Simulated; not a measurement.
**An O vacancy in rutile TiO2, 71 atoms, charge +1**

All numbers come from an electronic-structure code (PAW, plane waves, no spin–orbit coupling) at the single k point (¼, ¼, ¼) without its symmetry partners. The atoms were relaxed with PBEsol in a fixed cell; other functionals are single points on those atoms unless said otherwise. The valence top and gap of the host come from its small cell on a dense mesh, with the band extrema sought between the mesh points, lined up by the mean potential, PBEsol gap 1.87 eV, r²SCAN gap 2.24 eV. The charge correction uses an assumed dielectric constant of 100.

Cell: a = 9.183 Å, b = 9.183 Å, c = 8.817 Å, α = 90.00°, β = 90.00°, γ = 90.00°.

Nearest atoms after relaxation, from the placed atom (for vacancies from the middle of the vacant sites): Ti at 2.23 Å, Ti at 2.23 Å, Ti at 2.27 Å, O at 2.43 Å, O at 2.69 Å, O at 2.70 Å, O at 2.70 Å, O at 2.70 Å.

Chemical potentials μ are those of reference phases of the elements at zero temperature by the same functional (the usual solids, diamond for C, grey Sn, and the molecules H2, N2, O2, F2, Cl2, Br2 and S8).

```
functional  E(defect) − E(host) − Σ nμ + q·E_VBM (eV)  monopole (eV)  alignment (eV)  formation energy at E_F = VBM (eV)  moment (μB)            wall time, shared host
    PBEsol                                       2.71           0.02           -0.09                                2.64          1.0  44 s on NVIDIA H100 (relaxation)
    r²SCAN                                       2.81           0.02           -0.09                                2.74          1.0               27 s on NVIDIA H100
```

r²SCAN one-electron levels near the gap (the ten most localised at most), from the host's valence top, not corrected for the charge's images:

```tsv
level (eV)	spin	filling	atoms sharing it	element of the atom with most weight
-0.25	down	1.00	48.7	spread
-0.24	up	1.00	48.7	spread
2.25	up	1.00	10.0	Ti
2.43	up	0.00	21.2	Ti
2.44	down	0.00	19.2	Ti
2.47	up	0.00	25.6	spread
2.49	down	0.00	30.0	spread
2.50	up	0.00	20.2	Ti
2.51	down	0.00	23.7	spread
```

The charge may sit partly in a band of the host, at the cell's one k point and not at the band edge; then the formation energy is too high and the charge correction doesn't apply as it stands.

All elements are taken at their own reference at once; growth conditions shift these energies, within the limits that competing phases set.

One k point and a cell of this size can leave errors of several tenths of an eV in such numbers.
